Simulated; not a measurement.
Structure: InGa₃N₄ as one 8-atom ordering (R3m) on the zincblende lattice, at its r2SCAN minimum. It is trigonal, R3m (No. 160); conventional cell a = 3.263 Å, c = 32.238 Å, 12.39 Å³ an atom. Ga is surrounded by 4 N at 1.92–1.99 Å; Ga is surrounded by 4 N at 1.94–1.99 Å; Ga is surrounded by 4 N at 1.94–1.98 Å; In is surrounded by 4 N at 2.08–2.17 Å; N is surrounded by 4 Ga at 1.94–1.99 Å; N is surrounded by 3 Ga at 1.98 Å and 1 In at 2.17 Å; N is surrounded by 1 Ga at 1.92 Å and 3 In at 2.08 Å.

```
Ga In N
1.0
     1.63167    0.94205   10.74596
    -1.63167    0.94205   10.74596
     0.00000   -1.88409   10.74596
Ga In N
3 1 4
Direct
  0.99668 0.99668 0.99668
  0.25030 0.25030 0.25030
  0.50384 0.50384 0.50384
  0.75047 0.75047 0.75047
  0.31057 0.31057 0.31057
  0.56415 0.56415 0.56415
  0.81782 0.81782 0.81782
  0.05616 0.05616 0.05616
```

4 runs of the program on this cell differ in the functional (and in the settings that go with it). Levels are in eV from each run's valence top; v1 is the last filled band, c1 the first empty one.

Run A, mean stress 0.0 GPa (compression positive):
```
point     v4     v3     v2     v1    c1    c2
    Γ  -0.73  -0.39   0.00   0.00  0.94  3.45
    T  -0.65  -0.65  -0.02  -0.02  1.93  2.54
   H₂  -2.54  -2.48  -2.18  -2.13  5.17  5.76
    L  -2.18  -2.03  -1.69  -1.12  3.73  4.07
   S₀  -2.61  -2.42  -2.22  -2.07  5.17  5.80
    F  -2.36  -1.95  -1.31  -1.02  3.20  4.20
```

Run B, mean stress -0.5 GPa (compression positive):
```
point     v4     v3     v2     v1    c1    c2
    Γ  -0.74  -0.38   0.00   0.00  1.71  4.31
    T  -0.65  -0.65  -0.03  -0.03  2.66  3.34
   H₂  -2.64  -2.58  -2.26  -2.22  5.90  6.54
    L  -2.25  -2.11  -1.74  -1.19  4.42  4.78
   S₀  -2.71  -2.52  -2.31  -2.16  5.90  6.57
    F  -2.44  -2.03  -1.35  -1.07  3.87  5.04
```

Run C, mean stress -0.7 GPa (compression positive):
```
point     v4     v3     v2     v1    c1    c2
    Γ  -0.75  -0.36   0.00   0.00  2.38  5.04
    T  -0.65  -0.65  -0.03  -0.03  3.36  4.05
   H₂  -2.66  -2.60  -2.28  -2.24  6.63  7.27
    L  -2.27  -2.13  -1.75  -1.20  5.15  5.51
   S₀  -2.74  -2.54  -2.33  -2.18  6.63  7.31
    F  -2.46  -2.05  -1.36  -1.08  4.59  5.77
```

Run D, mean stress +5.5 GPa (compression positive):
```
point     v4     v3     v2     v1    c1    c2
    Γ  -0.71  -0.39   0.00   0.00  0.61  3.02
    T  -0.63  -0.63  -0.02  -0.02  1.63  2.16
   H₂  -2.48  -2.42  -2.13  -2.07  4.75  5.28
    L  -2.13  -1.99  -1.64  -1.09  3.34  3.66
   S₀  -2.55  -2.36  -2.17  -2.02  4.75  5.32
    F  -2.29  -1.89  -1.28  -0.99  2.82  3.73
```

Task: Match the runs to PBE, r2SCAN, HSE06, PBE0.

Result: A is r2SCAN, B is HSE06, C is PBE0, D is PBE. In order of the gap: PBE 0.61, r2SCAN 0.94, HSE06 1.71, PBE0 2.38 eV. The stress vanishes for r2SCAN, which relaxed the cell.

Simulation only: spin-unpolarised, and no claim that this is the phase found in nature.

No spin-orbit coupling is included; it can move band edges with weight on the heavy atoms by tenths of an eV.

The program warns that its thresholds are loose for a hybrid's stress.

Wall time of the runs with 8 atoms in the input: PBE band structure, 21 s; r2SCAN single point, 35 s; r2SCAN relaxation, 81 s; PBE relaxation, 88 s; PBE0 single point, 5.7 min; HSE06 single point, 6 min. They ran on 4 threads of Arm Neoverse V1. Launch command: `dft run input.yaml --threads 4 --pin off --max-ram 6451MiB --backend cpu --events-out ev --progress --plain --runs-dir out`. Each time covers all that its run computed. The hosts were shared with other jobs. The program was a development build.
